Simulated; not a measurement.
LaAs: Boltzmann equation against the high-temperature formula, calculated with an electronic-structure code

Space group Fm-3m (No. 225), 2 atoms in the cell of the first input below: a = 4.381 Å, b = 4.381 Å, c = 4.381 Å, α = 60.00°, β = 60.00°, γ = 60.00°.

The cell was built from a prototype of a structure type listed for this compound, relaxed without spin–orbit coupling to zero pressure (pressure 0.0 GPa with this functional, without spin–orbit coupling). Functional: PBE.

Input:

```yaml
crystal:
  lattice:
    - [0.0, 3.0975307223, 3.0975307223]
    - [3.0975307223, 0.0, 3.0975307223]
    - [3.0975307223, 3.0975307223, 0.0]
  atoms:
    - { symbol: La, position: [0.5, 0.5, 0.5] }
    - { symbol: As, position: [0.0, 0.0, 0.0] }
basis:
  ecutwfc: 420
  ecutrho_ratio: 4
kpoints:
  mp_grid: { grid: [10, 10, 10] }
hamiltonian:
  xc: pbe
scf:
  occupations: { method: methfessel_paxton, width: 0.2 }
output: {}
phonons:
  supercell: [2, 2, 2]
  qpath:
    path:
      - [[0.0, 0.0, 0.0], [0.5, 0.0, 0.5], [0.625, 0.25, 0.625]]
      - [[0.375, 0.375, 0.75], [0.0, 0.0, 0.0], [0.5, 0.5, 0.5], [0.5, 0.25, 0.75], [0.5, 0.0, 0.5]]
    npoints: 6
  electrical_resistivity: { mesh: [20, 20, 20], temperatures: [50, 100, 200, 300, 500] }
  superconductivity: { mesh: [20, 20, 20], eliashberg_equations: false }
```

```bash
dft run input.yaml --threads 8 --pin off --max-ram 15360MiB --backend cpu --events-out ev --progress --plain --runs-dir out
```

Time: 21 s on 8 threads of AMD EPYC 9R45 96-Core Processor (Zen 5) (shared host), peak memory 3.1 GiB.

λ_tr,xx from the finest mesh down: 0.073, 0.072, 0.113. The next coarser mesh moves the resistivity at 300 K by 16 % along the axis that moves most.

The run gives λ_tr,xx = 0.073 and a Drude plasma energy ħω_p,xx = 0.80 eV.

Task: Estimate the resistivity along x at 300 K from the high-temperature formula.

Result: ħ/τ = 2π λ_tr k_B T = 0.0119 eV and ρ = 1/(ε0 ω_p² τ) = 138.24 μΩ cm. The Boltzmann solution gives 91.66 μΩ cm, so the estimate is 51 % high.

```tsv
T (K)	ρ_xx (μΩ cm)	ρ_zz (μΩ cm)	formula, xx	R_H, field along z (10⁻¹¹ m³/C)
50	6.87	6.87	23.04	-3160*
100	29.67	29.67	46.08	–
200	65.75	65.75	92.16	–
300	91.66	91.66	138.24	–
500	130.85	130.84	230.41	–
```

A star marks Hall coefficients that aren't converged: the next coarser mesh moves them by over a fifth (field along z at 50 K: -3161.85 against -3835.23). A dash marks a Hall coefficient that the run withholds.

At 50 K the solution is 0.3 times the linear formula, and at 500 K 0.57 times. The formula is meant for temperatures above the phonon energies and for bands that vary little within k_B T.

Caveats: few states lie at the Fermi level, as in a semimetal, so the smearing of 0.2 eV and the mesh draw its small Fermi surface poorly; filled and empty bands overlap by 0.18 eV alone, which can be the functional's gap error; if the crystal has a gap, none of this holds; in a semimetal R_H is a small difference of electron and hole terms, so even its sign is unsure; no spin-orbit coupling, which matters for these elements; not converged in the fine mesh; small supercell, couplings not converged in it; the program warns that its phonon interpolation lacks the long-range dipole term.
